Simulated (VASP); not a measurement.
# Al4N (C2/m) in VASP: a series of runs

Runs on Al4N. Level: PBE. Tasks: single point.

All numbers are computed with VASP 6.6.1; they aren't measurements. Logs are shortened: lines on timing, memory, paths and dates and some standing lists are left out, and cuts for length are marked.

## 1. Starting point

It takes space group I4/m (No. 87, tetragonal). Conventional cell: a = 5.284 Å, b = 5.284 Å, c = 5.540 Å, α = 90.00°, β = 90.00°, γ = 90.00°. Al (site symmetry m) has 1 N at 1.92 Å as nearest neighbours. N (site symmetry 4/m) is surrounded by 4 Al at 1.92 Å.

The cell was built by a generator and needn't be a form met in nature.

## 2. Single point, PBE

INCAR

```
SYSTEM = Al4N
PREC = Accurate
ENCUT = 520
EDIFF = 1E-7
ISMEAR = 0
SIGMA = 0.1
LREAL = .False.
LASPH = .True.
NELM = 100
ALGO = Fast
ISIF = 2
LWAVE = .False.
LCHARG = .False.
GGA = PE
NBANDS = 16
```

KPOINTS

```
regular mesh
0
Gamma
  10 10 10
  0 0 0
```

POSCAR

```
Al4N
1.0
    3.7364500984     -2.7702216995     -0.0169405864
    3.7364500984      2.7702216995     -0.0169405864
   -3.7186253145      0.0000000000      3.7526273134
Al N
4 1
Direct
    0.8195064088      0.8195064088      0.1448078845
    0.1804935912      0.1804935912      0.8551921155
    0.3252376346      0.3252376346      0.5056683216
    0.6747623654      0.6747623654      0.4943316784
    0.5000000000      0.5000000000      0.0000000000
```

Potentials or basis: VASP PAW PBE potentials, release 64 (Al, N).

Launch:

```sh
$ cat potpaw_PBE.64/Al/POTCAR potpaw_PBE.64/N/POTCAR > POTCAR
$ mpirun -np 1 vasp_std > vasp.out
```

OUTCAR:

```text
SYSTEM = Al4N
   PREC = Accurate
   ENCUT = 520
   EDIFF = 1E-7
   ISMEAR = 0
   LREAL = .False.
   LASPH = .True.
   NELM = 100
   ISIF = 2
   GGA = PE

 ion  position               nearest neighbor table
   1  0.820  0.820  0.145-   5 1.92   2 2.65   4 2.72   3 2.72   4 2.78   3 2.78   2 2.97   2 2.97
                             3 3.35   3 3.35   4 3.35   4 3.35
   2  0.180  0.180  0.855-   5 1.92   1 2.65   3 2.72   4 2.72   3 2.78   4 2.78   1 2.97   1 2.97
                             4 3.35   4 3.35   3 3.35   3 3.35
   3  0.325  0.325  0.506-   5 1.92   4 2.65   2 2.72   1 2.72   2 2.78   1 2.78   4 2.97   4 2.97
                             1 3.35   1 3.35   2 3.35   2 3.35
   4  0.675  0.675  0.494-   5 1.92   3 2.65   1 2.72   2 2.72   1 2.78   2 2.78   3 2.97   3 2.97
                             2 3.35   2 3.35   1 3.35   1 3.35
   5  0.500  0.500  0.000-   3 1.92   4 1.92   1 1.92   2 1.92

  Warning from LATTYP: Got some problem with cell dimensions!
  Tried to take original basis but could not verify dimensions!
  LATTYP: Found a base centered monoclinic cell.
 ALAT       =     7.4714585043
 B/A-ratio  =     0.7415477709
 C/A-ratio  =     0.7070946194
 COS(beta)  =    -0.7069508900

  Lattice vectors:

 A1 = (  -0.0178247839,   2.7702216995,  -3.7356867270)
 A2 = (  -0.0178247839,  -2.7702216995,  -3.7356867270)
 A3 = (  -3.7186253145,   0.0000000000,   3.7526273134)

Analysis of symmetry for initial positions (statically):
=====================================================================
 Subroutine PRICEL returns:
 Original cell was already a primitive cell.

 Routine SETGRP: Setting up the symmetry group for a
 base centered monoclinic supercell.

 Subroutine GETGRP returns: Found  4 space group operations
 (whereof  4 operations were pure point group operations)
 out of a pool of  4 trial point group operations.

The static configuration has the point symmetry C_2h.

Analysis of symmetry for dynamics (positions and initial velocities):
=====================================================================
 Subroutine PRICEL returns:
 Original cell was already a primitive cell.

 Routine SETGRP: Setting up the symmetry group for a
 base centered monoclinic supercell.

 Subroutine GETGRP returns: Found  4 space group operations
 (whereof  4 operations were pure point group operations)
 out of a pool of  4 trial point group operations.

The dynamic configuration has the point symmetry C_2h.

 Subroutine INISYM returns: Found  4 space group operations
 (whereof  4 operations are pure point group operations),
 and found     1 'primitive' translations

----------------------------------------------------------------------------------------

                                     Primitive cell

  volume of cell :      77.3363

  direct lattice vectors                    reciprocal lattice vectors
     3.736450098 -2.770221699 -0.016940586     0.134420779 -0.180490969  0.133202813
     3.736450098  2.770221699 -0.016940586     0.134420779  0.180490969  0.133202813
    -3.718625315  0.000000000  3.752627313     0.001213639  0.000000000  0.267682608

  length of vectors
     4.651394908  4.651394908  5.283028107     0.261512763  0.261512763  0.267685360

  position of ions in fractional coordinates (direct lattice)
     0.819506409  0.819506409  0.144807884
     0.180493591  0.180493591  0.855192116
     0.325237635  0.325237635  0.505668322
     0.674762365  0.674762365  0.494331678
     0.500000000  0.500000000  1.000000000

  ion indices of the primitive-cell ions
   primitive index   ion index
                 1           1
                 2           2
                 3           3
                 4           4
                 5           5

----------------------------------------------------------------------------------------

 KPOINTS: regular mesh

Automatic generation of k-mesh.
 Grid dimensions read from file:
 generate k-points for:   10   10   10

 Generating k-lattice:

  Cartesian coordinates                     Fractional coordinates (reciprocal lattice)
     0.013442078 -0.018049097  0.013320281     0.100000000  0.000000000  0.000000000
     0.013442078  0.018049097  0.013320281     0.000000000  0.100000000  0.000000000
     0.000121364  0.000000000  0.026768261    -0.000000000 -0.000000000  0.100000000

  Length of vectors
     0.026151276  0.026151276  0.026768536

  Shift w.r.t. Gamma in fractional coordinates (k-lattice)
     0.000000000  0.000000000  0.000000000

 Subroutine IBZKPT returns following result:
 ===========================================

 Found    282 irreducible k-points:

 Following reciprocal coordinates:
            Coordinates               Weight
  0.000000  0.000000  0.000000      1.000000
  0.100000 -0.000000  0.000000      4.000000
  0.200000 -0.000000  0.000000      4.000000
  0.300000 -0.000000  0.000000      4.000000
  0.400000 -0.000000  0.000000      4.000000
  0.500000 -0.000000  0.000000      2.000000
[... 16 lines left out ...]
  0.300000  0.300000  0.000000      2.000000
  0.400000  0.300000  0.000000      4.000000
 [... further k-points ...]
   k-points           NKPTS =    282   k-points in BZ     NKDIM =    282   number of bands    NBANDS=     16
   number of dos      NEDOS =    301   number of ions     NIONS =      5
   total plane-waves  NPLWV =  51840
   dimension x,y,z NGX =    36 NGY =   36 NGZ =   40
   dimension x,y,z NGXF=    72 NGYF=   72 NGZF=   80
   ions per type =               4   1
   NGX,Y,Z   is equivalent  to a cutoff of  12.87, 12.87, 12.59 a.u.
   NGXF,Y,Z  is equivalent  to a cutoff of  25.73, 25.73, 25.17 a.u.
 SYSTEM =  Al4N
   PREC   = accura    normal or accurate (medium, high low for compatibility)
   ISTART =      0    job   : 0-new  1-cont  2-samecut
   ICHARG =      2    charge: 1-file 2-atom 10-const
   ISPIN  =      1    spin polarized calculation?
   LNONCOLLINEAR =      F non collinear calculations
   LSORBIT =      F    spin-orbit coupling
   LASPH  =      T    aspherical Exc in radial PAW
   ENCUT  =  520.0 eV  38.22 Ry    6.18 a.u.   8.65  8.65  9.82*2*pi/ulx,y,z
   NELM   =    100;   NELMIN=  2; NELMDL= -5     # of ELM steps
   EDIFF  = 0.1E-06   stopping-criterion for ELM
   LREAL  =      F    real-space projection
   EDIFFG = 0.1E-05   stopping-criterion for IOM
   NSW    =      0    number of steps for IOM
   IBRION =     -1    ionic relax: 0-MD 1-quasi-New 2-CG
   NFREE  =      0    steps in history (QN), initial steepest desc. (CG)
   ISIF   =      2    stress and relaxation
   ISYM   =      2    0-nonsym 1-usesym 2-fastsym
   POTIM  = 0.5000    time-step for ionic-motion
   TEBEG  =    0.0;   TEEND  =   0.0 temperature during run
   PSTRESS=    0.0 pullay stress
   NELECT =      17.0000    total number of electrons
   NUPDOWN=      -1.0000    fix difference up-down
   EMIN   =  10.00;   EMAX   =-10.00  energy-range for DOS
   EFERMI =   0.00;   METHOD = LEGACY
   ISMEAR =     0;   SIGMA  =   0.10  broadening in eV -4-tet -1-fermi 0-gaus
   EFERMI_NEDOS =   21; number of points for ismear=-14 and -15
   IALGO  =     68    algorithm
   IMIX   =      4    mixing-type and parameters
     AMIX     =   0.40;   BMIX     =  1.00
     AMIX_MAG =   1.60;   BMIX_MAG =  1.00
  volume/ion in A,a.u.               =      15.47       104.38
  Fermi-wavevector in a.u.,A,eV,Ry     =   0.988014  1.867077 13.281633  0.976173
  Thomas-Fermi vector in A             =   2.119510
   LORBIT       =      0    0 simple, 1 ext, 2 COOP (PROOUT), +10 PAW based schemes
   GGA     = PE    functional components
   LHFCALC =     F    Hartree Fock is set to
   AEXX    =    0.0000 exact exchange contribution
   IVDW    =     0    specifies the selected vdW correction
   LEPSILON=     F    determine dielectric tensor
   LRPA    =     F    only Hartree local field effects (RPA)
 non-spin polarized calculation
 RMM-DIIS sequential band-by-band and
 Gauss-broadening in eV      SIGMA  =   0.10
  energy-cutoff  :      520.00
  volume of cell :       77.34
 maximum number of plane-waves:      2102
   NGX = 17   NGY = 17   NGZ = 19

 number of electron      17.0000001 magnetization

 Free energy of the ion-electron system (eV)
  ---------------------------------------------------
  ext. energy  EPLUGINS =         0.00000000
  ---------------------------------------------------
  free energy    TOTEN  =       -23.23286424 eV

  energy without entropy =      -23.22361018  energy(sigma->0) =      -23.22823721

 E-fermi :   7.1672     XC(G=0): -10.0549

 val. band max:        7.1630951398   @ k =   0.5000   0.5000   0.0000
 cond. band min:       7.1866632393   @ k =  -0.1000   0.1000   0.0000
 fundamental gap:      0.0235680995
 Fermi energy:         7.1671802935

 k-point     1 :       0.0000    0.0000    0.0000
  band No.  band energies     occupation
      1      -8.7227      2.00000
      2      -1.0794      2.00000
      3       0.9795      2.00000
      4       0.9806      2.00000
      5       3.7478      2.00000
      6       4.8121      2.00000
[... 8 lines left out ...]
     15      12.5440      0.00000
     16      13.0815      0.00000

 k-point     2 :       0.1000   -0.0000    0.0000
  band No.  band energies     occupation
      1      -8.7023      2.00000
      2      -1.1366      2.00000
      3       0.9285      2.00000
      4       1.0424      2.00000
      5       3.6819      2.00000
      6       4.5305      2.00000
[... 8 lines left out ...]
     15      12.4801      0.00000
     16      12.6139      0.00000

 k-point     3 :       0.2000   -0.0000    0.0000
  band No.  band energies     occupation
      1      -8.6477      2.00000
      2      -1.2635      2.00000
      3       0.8003      2.00000
      4       1.1590      2.00000
      5       3.2847      2.00000
      6       4.1910      2.00000
[... 8 lines left out ...]
     15      11.8744      0.00000
     16      12.8048      0.00000
[... 362 lines left out ...]
 k-point    23 :       0.3000    0.3000    0.0000
  band No.  band energies     occupation
      1      -8.4669      2.00000
      2      -1.4274      2.00000
      3       0.1695      2.00000
      4       1.8771      2.00000
      5       2.2247      2.00000
      6       3.2728      2.00000
[... 8 lines left out ...]
     15      14.3952      0.00000
     16      14.9188      0.00000

 k-point    24 :       0.4000    0.3000    0.0000
  band No.  band energies     occupation
      1      -8.4340      2.00000
      2      -1.1867      2.00000
      3       0.0033      2.00000
      4       1.2712      2.00000
      5       2.3260      2.00000
      6       3.1882      2.00000
[... 8 lines left out ...]
     15      14.2140      0.00000
     16      15.2280      0.00000

 [... further k-points ...]

------------------------ aborting loop because EDIFF is reached ----------------------------------------

  FORCE on cell =-STRESS in cart. coord.  units (eV):
  Direction    XX          YY          ZZ          XY          YZ          ZX
  --------------------------------------------------------------------------------------
  -------------------------------------------------------------------------------------
  Total       -0.0406186      0.0087717     -0.0368754      0.0000000      0.0000000     -0.0056471
  in kB       -0.8414954      0.1817225     -0.7639482      0.0000000      0.0000000     -0.1169901
  external PRESSURE =      -0.4745737 kB  Pullay stress =       0.0000000 kB

 VOLUME and BASIS-vectors are now :
 -----------------------------------------------------------------------------
  energy-cutoff  :      520.00
  volume of cell :       77.34
      direct lattice vectors                 reciprocal lattice vectors
     3.736450098 -2.770221699 -0.016940586     0.134420779 -0.180490969  0.133202813
     3.736450098  2.770221699 -0.016940586     0.134420779  0.180490969  0.133202813
    -3.718625315  0.000000000  3.752627313     0.001213639  0.000000000  0.267682608

 POSITION                                       TOTAL-FORCE (eV/Angst)
 -----------------------------------------------------------------------------------
      5.58560      0.00000      0.51564        -0.000276      0.000000     -0.001606
     -1.83133      0.00000      3.20310         0.000276      0.000000      0.001606
      0.55008      0.00000      1.88657        -0.001515      0.000000      0.000381
      3.20420      0.00000      1.83218         0.001515      0.000000     -0.000381
      3.73645      0.00000     -0.01694         0.000000     -0.000000      0.000000
 -----------------------------------------------------------------------------------
    total drift:                                0.000000     -0.000000      0.000000

  FREE ENERGIE OF THE ION-ELECTRON SYSTEM (eV)
  ---------------------------------------------------
  free  energy   TOTEN  =       -23.2328642429 eV

  energy  without entropy=      -23.2236101842  energy(sigma->0) =      -23.22823721
```

Run time: 4.7 min. Hardware: 1 thread of Intel Xeon Platinum 8488C (Sapphire Rapids), shared host; peak memory 0.42 GiB.

Results:

```yaml
Free_energy: -23.2329 eV
Pressure: 0.0 GPa
Band_gap_on_the_k_mesh: none (metal or under the smearing width)
```

Levels at points of the mesh, in eV from the Fermi level:
```tsv
k point	band 6	band 7	band 8	band 9	band 10	band 11
(0.00, 0.00, 0.00)	-2.36	-0.46	-0.46	-0.45	-0.45	0.05
(0.50, 0.00, 0.00)	-2.88	-2.33	-1.20	-0.06	1.30	2.25
(0.50, 0.50, 0.00)	-5.41	-1.50	-1.49	0.00	0.75	3.82
(0.00, 0.00, 0.50)	-3.12	-2.73	-2.01	0.05	1.78	2.12
(0.50, 0.00, 0.50)	-2.89	-2.33	-1.20	-0.06	1.30	2.25
(0.50, 0.50, 0.50)	-3.12	-2.73	-2.01	0.05	1.78	2.12
```

[end of part 1 of 2]
